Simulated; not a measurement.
**NaHf3NbBi3 under compression: one row to predict**

The cell was found from a structure generator's guess, not taken from experiment.

The calculation used an electronic-structure code, DFT PBE, scalar-relativistic, plane waves, PAW. Plane waves to 420 eV, a 6×6×6 mesh through Γ for the 8-atom cell and 0.10 eV Gaussian smearing; no spin polarisation.

```
CELL_PARAMETERS angstrom
3.38265 1.95297 4.81392
-3.38265 1.95297 4.81392
0.00000 -3.90595 4.81392
ATOMIC_POSITIONS crystal
Na 0.00000 0.00000 0.00000
Hf 0.50000 0.50000 0.00000
Hf 0.00000 0.50000 0.50000
Hf 0.50000 0.00000 0.50000
Nb 0.50000 0.50000 0.50000
Bi 0.00000 0.00000 0.50000
Bi 0.50000 0.00000 0.00000
Bi 0.00000 0.50000 0.00000
```

The cell was set to several volumes, with shape and atoms relaxed at each where symmetry leaves them free. Pressure is positive in compression, and energies count from the lowest row. No row has a gap on its mesh.

```csv
row,V (Å³/atom),P (GPa),ΔE (meV/atom)
1,20.989,13.34,106.0
2,21.705,?,?
3,22.420,5.59,23.5
4,23.136,2.57,5.5
5,23.851,-0.01,0.0
6,24.567,-2.20,5.1
7,25.282,-4.08,19.2
8,26.237,-6.15,49.9
```

Problem. Find B = −V·ΔP/ΔV from rows 4 and 6 and from rows 1 and 3, and from the two its slope B′ and its value B0 at zero pressure.

Solution. Rows 4 and 6 give −(23.136 + 24.567)/2 × (-2.20 − (2.57))/(24.567 − 23.136) = 79.5 GPa at a mean pressure of 0.18 GPa. Rows 1 and 3 give −(20.989 + 22.420)/2 × (5.59 − (13.34))/(22.420 − 20.989) = 117.5 GPa at a mean pressure of 9.46 GPa. So B′ = (117.5 − 79.5)/(9.46 − (0.18)) = 4.09 and B0 = 79.5 − 4.09 × (0.18) = 78.8 GPa. A third-order Birch–Murnaghan fit to all the energies gives B0 = 79.1 GPa and B′ = 4.3.

Problem. Estimate the pressure and energy of row 2.

Solution. From row 5, V0 = 23.851 × (1 + (-0.01)/78.8) = 23.848 Å³/atom. Murnaghan's form P = (B0/B′)·[(V0/V)^B′ − 1] gives (78.8/4.09) × [(23.848/21.705)^4.09 − 1] = 9.05 GPa; the computed pressure is 9.15 GPa, so the estimate is off by -0.10 GPa. The work of compression from row 3, with the mean of the two pressures, gives ΔE = 23.5 + (9.05 + 5.59)/2 × (22.420 − 21.705)/160.2 × 1000 = 56.2 meV/atom (1 eV/Å³ = 160.2 GPa); the computed value is 56.1 meV/atom.

These runs have no spin–orbit coupling, which can matter for Bi and Hf. All volumes keep the k mesh of the relaxed cell. Symmetry constrained the relaxation, so the result can be a saddle point.

Wall time of the runs with 8 atoms in the input, where recorded: PBE cell relaxation (2 runs), 47 s to 3.2 min each; PBE fixed-volume relaxation (7 runs), 1.9 to 2.6 min each. They ran on one thread of Arm Neoverse V1. Launch command: `dft run input.yaml --threads 1 --pin off --max-ram 2560MiB --backend cpu --events-out ev --progress --plain --runs-dir out`. Each time covers all that its run computed. The hosts were shared with other jobs. The program was a development build.
